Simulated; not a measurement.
Computed with DFT PBE, scalar-relativistic, plane waves, PAW. Settings: cutoff 420 eV, Γ-centred meshes spaced at most about 0.3 Å⁻¹, and about 0.25 Å⁻¹ or finer for metals (2π included), Gaussian smearing. No spin polarisation.

Temperature and zero-point effects are left out.

Task: Order these relaxed structures of SiGe3Pt by energy, lowest first, with the energy over the lowest of them.
A. Space group P3m1 (No. 156), trigonal, a = 4.058 Å, c = 7.634 Å. Si has 4 Ge at 2.46 Å; around Ge on its first site lie 3 Si at 2.46 Å and 1 Ge at 2.56 Å; Ge on its second site has 3 Pt at 2.52 Å, 1 Ge at 2.56 Å and 3 Ge at 3.00 Å; around Pt lie 6 Ge at 2.52–2.53 Å; 1 more site not described.
B. Space group P6_3/mmc (No. 194), hexagonal, a = 4.130 Å, c = 14.670 Å. Si has 6 Ge at 2.65 Å; around Ge on a site of symmetry 3m lie 1 Pt at 2.52 Å and 3 Si at 2.65 Å; Ge on a site of symmetry -6m2 is surrounded by 3 Pt at 2.38 Å; around Pt lie 5 Ge at 2.38–2.52 Å.

Result: A (0 meV/atom), B (156 meV/atom). Counting Ge atoms around Pt and Si (those within 1.25 times the shortest such distance or 1.15 times the sum of covalent radii): A has Si 4, Pt 6; B has Si 6, Pt 5. A holds Ge–Ge pairs (shortest 2.56 Å); in B the shortest Ge–Ge distance is 3.31 Å. Both come from invented guesses.

Spin–orbit coupling, which can matter for Pt, is left out. Cells relaxed within their symmetry can be saddle points. Some types were kept out of the candidates beforehand, so the set may lack a known form.
